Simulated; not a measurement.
The calculation used DFT PBE, scalar-relativistic, plane waves, PAW. All cells share a 420 eV cutoff and Γ-centred k meshes spaced at most about 0.3 Å⁻¹ (about 0.25 or finer for metals, 2π included). No spin polarisation.

All energies are static (0 K, no zero-point motion).

Task: Which of these relaxed structures of Rb₄O is the lowest in energy?
A.

```
CELL_PARAMETERS angstrom
7.66418 0.00000 0.00000
-3.83209 6.63738 0.00000
0.00000 0.00000 5.33955
ATOMIC_POSITIONS crystal
Rb 0.50000 0.00000 0.00000
Rb 0.00000 0.50000 0.00000
Rb 0.50000 0.50000 0.00000
Rb 0.00000 0.00000 0.50000
O 0.00000 0.00000 0.00000
```

B.

```
CELL_PARAMETERS angstrom
-4.41345 4.41345 4.41345
4.41345 -4.41345 4.41345
4.41345 4.41345 -4.41345
ATOMIC_POSITIONS crystal
Rb 0.33440 0.33440 0.33440
Rb 0.66560 0.00000 0.00000
Rb 0.00000 0.00000 0.66560
Rb 0.00000 0.66560 0.00000
O 0.00000 0.00000 0.00000
```

Result: B. The other, A, lies 0.35 eV/atom higher. Forms: B I-43m; A P6/mmm. Counting Rb atoms around O (those within 1.25 times the shortest such distance or 1.15 times the sum of covalent radii): B has O 4; A has O 2. Both come from invented guesses. Shaken at random and relaxed again, B came back.

A magnetic state wasn't ruled out in cells without spin, among them I-43m, P6/mmm. Cells without such a test can be saddle points. Some structure types and database cells were kept out of the candidates from the start, so a known form may be missing.
